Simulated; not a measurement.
Relaxing AlO

All numbers below come from DFT PBE, scalar-relativistic, plane waves, PAW. Cutoff 420 eV, Γ-centred k mesh, Gaussian smearing, no spin polarisation in the final step.

The start puts AlO on the tenorite structure type (C2/c, No. 15), with Al in place of Cu, at a guessed volume.

```yaml
crystal:
  lattice:
    - [2.42547, -1.77240, 0.00000]
    - [2.42547, 1.77240, 0.00000]
    - [-0.88038, 0.00000, 5.23846]
  atoms:
    - { symbol: Al, position: [0.00000, 0.50000, 0.00000] }
    - { symbol: Al, position: [0.50000, 0.00000, 0.50000] }
    - { symbol: O, position: [0.58160, 0.41840, 0.25000] }
    - { symbol: O, position: [0.41840, 0.58160, 0.75000] }
```

Cell and atoms relax at zero pressure; the relaxation can't lower the symmetry of the start. After a coarse first stage the cell is made exact in the group found at 0.06 Å.

Energies over the elements count from the elements' standard structures at the same level (O₂ as a molecule), with no empirical corrections.

**Question.** Which crystal results?

**Answer.** It ends in P4_2/mmc (No. 131). The result has the cooperite (Al on Pt sites) structure. Conventional cell: a = 3.023 Å, c = 4.902 Å. Al has 4 O at 1.95 Å; O has 4 Al at 1.95 Å.

Space group P4_2/mmc (No. 131). a = 3.023 Å, b = 3.023 Å, c = 4.902 Å, α = 90.00°, β = 90.00°, γ = 90.00°
| atom | site | symmetry | x | y | z |
| --- | --- | --- | --- | --- | --- |
| Al | 2c | mmm. | 0.0000 | 0.5000 | 0.0000 |
| O | 2f | -4m2 | 0.5000 | 0.5000 | 0.2500 |

**Question.** What are its volume, energy, density and gap?

**Answer.** The volume per atom is 11.20 Å³ and the density is 3.19 g/cm³. The energy over the elements is -1.80 eV/atom and the gap on the 16×16×10 mesh is 0 eV (a metal).

The final run used a 16×16×10 mesh on its 4-atom cell and 0.10 eV smearing. For metals, differences of a few meV/atom aren't resolved. A structure relaxed within its symmetry needn't be a true minimum.

Cost: 3 runs of about 0.5 core-minutes in all, on Intel Xeon 6975P-C (Granite Rapids) (shared hosts).